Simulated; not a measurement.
Elements on the sites of an ideal hcp lattice, at a guessed lattice constant:

```
Ru Ir Pt
1.0
     4.14635    2.39389    0.00000
     0.00000    4.78779    4.42277
     4.14635   -2.39389    4.42277
Ru Ir Pt
4 4 4
Direct
  0.04167 0.62500 0.62500
  0.54167 0.45833 0.79167
  0.54167 0.79167 0.45833
  0.45833 0.20833 0.54167
  0.04167 0.29167 0.95833
  0.04167 0.95833 0.29167
  0.54167 0.12500 0.12500
  0.95833 0.04167 0.70833
  0.95833 0.37500 0.37500
  0.95833 0.70833 0.04167
  0.45833 0.54167 0.20833
  0.45833 0.87500 0.87500
```

Cell and atoms were relaxed without symmetry on coarser meshes and computed once more. Theory: DFT PBE, scalar-relativistic, plane waves, PAW.

Settings: cutoff 420 eV, Γ-centred mesh 8×6×6 on the computed 12-atom cell, Gaussian smearing of 0.10 eV; no spin polarisation.

The relaxation ran on 3×2×2 (shifted) and then 5×4×4 k points with a smearing of 0.1 eV, from sites shaken by 0.02 Å.

Problem. What does the relaxation give?

Solution. A volume of 14.66 Å³/atom and no gap on the mesh. It lies 0.08 eV/atom above the elements' standard states (static lattices, no corrections for gases). The atoms leave their sites by 0.04 Å (root mean square) and 0.07 Å at most, and the cell stretches by up to 0.5 % at fixed volume.

```
CELL_PARAMETERS angstrom
4.14123 2.39092 0.00745
0.00911 4.77990 4.44526
4.14828 -2.38923 4.45310
ATOMIC_POSITIONS crystal
Ru 0.04737 0.62328 0.62426
Ru 0.54333 0.45028 0.78652
Ru 0.53208 0.79807 0.46347
Ru 0.45598 0.20727 0.54465
Ir 0.04661 0.28765 0.94777
Ir 0.03232 0.96156 0.30234
Ir 0.54330 0.12494 0.12656
Ir 0.95832 0.04230 0.70544
Pt 0.95533 0.37616 0.38229
Pt 0.96340 0.70773 0.03872
Pt 0.46054 0.53941 0.21271
Pt 0.46412 0.87299 0.86870
```

The final mesh leaves forces up to 0.05 eV/Å and stresses up to 0.4 GPa: the relaxation ran on a coarser mesh, so the cell's shape, its bonds and its energy belong partly to that mesh.

Spin-orbit coupling is left out, which matters for the bands of heavy elements.

Cost: 2 runs of about 9.9 core-minutes in all (earlier runs that led there not counted), on Arm Neoverse V2 (shared hosts).